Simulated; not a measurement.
# CdTe3: start and end of a relaxation

A trial structure of CdTe3 was built thus: random cell by space group and Wyckoff sites (I4/mmm, No. 139). Lengths were set from tabulated atomic sizes, so they are only a guess.

POSCAR.start

```
Cd Te
1.0
    -2.57980    2.57980    5.64689
     2.57980   -2.57980    5.64689
     2.57980    2.57980   -5.64689
Cd Te
1 3
Direct
  0.00000 0.00000 0.00000
  0.26777 0.26777 0.00000
  0.73223 0.73223 0.00000
  0.50000 0.50000 0.00000
```

The calculation used an electronic-structure code, DFT PBE, scalar-relativistic, plane waves, PAW. Cutoff 420 eV, Gaussian smearing, Γ-centred meshes. Cell and atoms relax first on a coarse mesh, the cell is then made exact in the group found at 0.06 to 0.08 Å, and last on a converged mesh; the steps can't lower the symmetry of their start. No spin polarisation.

POSCAR.end

```
Cd Te
1.0
    -2.23129    2.23129    6.17154
     2.23129   -2.23129    6.17154
     2.23129    2.23129   -6.17154
Cd Te
1 3
Direct
  0.00000 0.00000 0.00000
  0.24641 0.24641 0.00000
  0.75359 0.75359 0.00000
  0.50000 0.50000 0.00000
```

The symmetry stays I4/mmm (No. 139). The volume per atom shrinks by 18.2 %, from 37.6 to 30.7 Å³. The shortest distance goes from 2.62 Å (Te–Te) to 3.04 Å (Cd–Te). The ratio c/a of the conventional cell changes by a factor of 1.26.

```yaml
Volume_per_atom: 30.73 Å³
Density: 6.69 g/cm³
Energy_over_the_elements: −0.09 eV/atom
Gap_on_the_12×12×12_mesh_of_the_4-atom_cell: 0 eV (a metal)
```

Energies over the elements count from the elements' standard structures at the same level, with no fitted energy shifts.

The last run used Gaussian smearing of 0.10 eV. Spin–orbit coupling, which can matter for Te, is left out. The reference form of Te is held partly by dispersion forces, which this level lacks. Symmetry constrained the relaxation, so the result can be a saddle point. Another cell of the same search, in Im-3m, lies 35 meV/atom lower, so this cell isn't the stable form at this level.

Run times: 3 of the runs behind this (PBE cell relaxation; inputs of 4 atoms) needed 11 to 98 s of wall time each, on one thread of Intel Xeon 6975P-C (Granite Rapids). Launch command: `dft run input.yaml --threads 1 --pin off --max-ram 2560MiB --backend cpu --events-out ev --progress --plain --runs-dir out`. The hosts were shared, so the times are rough. The program was a development build.
